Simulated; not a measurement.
Structure: Al3BAs4 as one 8-atom ordering (Amm2) on the zincblende lattice, at its r2SCAN minimum. Space group Amm2 (No. 38), orthorhombic; conventional cell a = 3.856 Å, b = 7.747 Å, c = 11.016 Å, 20.57 Å³ an atom. B has 4 As at 2.15–2.28 Å; Al has 4 As at 2.38–2.50 Å; Al has 4 As at 2.37–2.45 Å; As has 2 B at 2.28 Å and 2 Al at 2.50 Å; As has 1 B at 2.15 Å and 3 Al at 2.44–2.45 Å; As has 4 Al at 2.37–2.38 Å.

```cif
data_structure
_symmetry_space_group_name_H-M 'Amm2'
_symmetry_Int_Tables_number 38
_cell_length_a 3.8562
_cell_length_b 7.7466
_cell_length_c 11.0155
_cell_angle_alpha 90.000
_cell_angle_beta 90.000
_cell_angle_gamma 90.000
_cell_volume 329.06
loop_
_atom_site_label
_atom_site_type_symbol
_atom_site_symmetry_multiplicity
_atom_site_Wyckoff_symbol
_atom_site_fract_x
_atom_site_fract_y
_atom_site_fract_z
_atom_site_occupancy
B1 B 2 a 0.00000 0.50000 0.49756 1
Al1 Al 4 e 0.50000 0.74853 0.25051 1
Al2 Al 2 a 0.00000 0.50000 0.99821 1
As1 As 2 b 0.50000 0.50000 0.60837 1
As2 As 4 d 0.00000 0.22775 0.88546 1
As3 As 2 b 0.50000 0.50000 0.12392 1
```

The questions ask for values computed with a PAW code on this geometry. (Calculated; non-magnetic; the phase may be known or hypothetical.)

Given (6×4×4 mesh): With PBE the gap is 0.49 eV and direct, at Γ.

Question: How does the gap change from PBE to PBE+SOC (6×4×4)?

Answer: The PBE+SOC gap is direct at Γ: 0.43 eV. The gap differs by -0.06 eV from PBE's.

Question: What does r2SCAN give for the gap (6×4×4 mesh)?

Answer: The r2SCAN gap is direct at Γ: 0.75 eV. The gap differs by +0.26 eV from PBE's.

Question: What does HSE06 give for the gap (4×2×2 mesh)?

Answer: With HSE06 the gap is 1.20 eV and direct, at Γ. The gap differs by +0.71 eV from PBE's.

Only the levels marked +SOC include spin-orbit coupling.

The meshes of the hybrids are coarse, so their gaps aren't converged to the digits shown.

Run times: 6 timed runs behind this (inputs of 8 atoms) took 11 to 58 s of wall time each (median 35 s), on 4 threads of Arm Neoverse V2. Among them: r2SCAN single point, 11 s; PBE band structure, 14 s; r2SCAN relaxation, 32 s; PBE relaxation, 38 s; HSE06 single point, 58 s. Launch command: `dft run input.yaml --threads 4 --pin off --max-ram 6451MiB --backend cpu --events-out ev --progress --plain --runs-dir out`. Each time covers all that its run computed. The hosts were shared with other jobs. The program was a development build.
